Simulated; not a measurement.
**YbO (rocksalt): a single-point run**

Aim: a sound single-point run of YbO (rocksalt). The structure is shown as the input types it.

Computed with an electronic-structure code (DFT r2SCAN, scalar-relativistic, plane waves, PAW, unless a step's input says otherwise).

3 further runs of the same task are left out: 1 that didn't finish, 2 set aside as unsound or not needed.

### 1 The system as given

The structure is cubic, space group Fm-3m (No. 225). The conventional cell has a = 9.015 Å, b = 9.015 Å, c = 9.015 Å, α = 90.00°, β = 90.00°, γ = 90.00°.

As a file:

```
Yb O
1.0
     0.00000    4.50767    4.50767
     4.50767    0.00000    4.50767
     4.50767    4.50767    0.00000
Yb O
1 1
Direct
  0.50000 0.50000 0.50000
  0.00000 0.00000 0.00000
```

### 2 The calculation

Input file input.yaml:

```yaml
crystal:
  lattice:
    - [0.0, 4.50767058, 4.50767058]
    - [4.50767058, 0.0, 4.50767058]
    - [4.50767058, 4.50767058, 0.0]
  atoms:
    - { symbol: Yb, position: [0.5, 0.5, 0.5] }
    - { symbol: O, position: [0.0, 0.0, 0.0] }
basis:
  ecutwfc: 500
  ecutrho_ratio: 4
kpoints:
  mp_grid: { grid: [12, 12, 12] }
hamiltonian:
  xc: r2scan
scf:
  occupations: { method: gaussian, width: 0.05 }
  max_iter: 100
output:
  forces: true
  stress: true
```

Launch:

```sh
> dft run input.yaml --threads 2 --pin off --max-ram 2662MiB --backend cpu --events-out ev --progress --plain --runs-dir out
```

Q: Will this input give a usable result? If not, why, and what should change?

This run ends as converged. That alone doesn't make the input a sound one.

Lengths in bohr were typed where ångström are read, so every distance is 1.89 times too long and the bonds are broken. The shortest distance in the input is 4.51 Å, between atoms 1 (Yb) and 2 (O).

Remedy: convert the lengths to the unit that the input reads.

Time and hardware: of two timed runs behind this (inputs of 2 atoms), the shorter took 4.7 s of wall time and the longer 16 s, on 2 threads of Arm Neoverse V1. For example: r2SCAN single point, 4.7 s. The hosts were shared, so the times are rough. The program was a development build.
